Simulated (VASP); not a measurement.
Write the native input for VASP 6.6.1 that does the following.

```
Task                   : single point
Functional             : PBE
Potentials or basis    : VASP PAW PBE potentials, release 64 (Hf_pv, B)
Cutoff                 : 520 eV
k mesh                 : 6 × 6 × 6
Occupations            : gaussian, width 0.1 eV
Spin                   : no spin polarisation
Dipole correction      : no
Further INCAR settings : ALGO = Normal; EDIFF = 1e-06; NBANDS = 29
```

The structure of HfB3 lies in POSCAR:

```
HfB3
1.0
    2.6518294324      1.5310344366      3.3248665219
   -2.6518294324      1.5310344366      3.3248665219
    0.0000000000     -3.0620688733      3.3248665219
Hf B
2 6
Direct
    0.5000000000      0.5000000000      0.5000000000
    0.0000000000      0.0000000000      0.0000000000
   -0.0663111413      0.5663111413      0.7500000000
    0.7500000000     -0.0663111413      0.5663111413
    0.5663111413      0.7500000000     -0.0663111413
    1.0663111413      0.4336888587      0.2500000000
    0.2500000000      1.0663111413      0.4336888587
    0.4336888587      0.2500000000      1.0663111413
```

The cell was built by a generator and needn't be a form met in nature.

One way to write it, as run:

INCAR

```
SYSTEM = HfB3
PREC = Accurate
ENCUT = 520
EDIFF = 1E-6
ISMEAR = 0
SIGMA = 0.1
LREAL = .False.
LASPH = .True.
NELM = 80
ALGO = Normal
ISIF = 2
LWAVE = .False.
LCHARG = .False.
GGA = PE
NBANDS = 29
```

KPOINTS

```
regular mesh
0
Gamma
  6 6 6
  0 0 0
```

Potentials or basis: VASP PAW PBE potentials, release 64 (Hf_pv, B).

Launch:

```sh
$ cat potpaw_PBE.64/Hf_pv/POTCAR potpaw_PBE.64/B/POTCAR > POTCAR
$ mpirun -np 1 vasp_std > vasp.out
```

Results of the run:

| Quantity | Value |
| --- | --- |
| Pressure | 0.0 GPa |
| Band gap on the k mesh | none (metal or under the smearing width) |

It took 98 s on 1 thread of AMD EPYC 7R13 Processor (Zen 3), with other jobs on the host, peak memory 0.2 GiB.
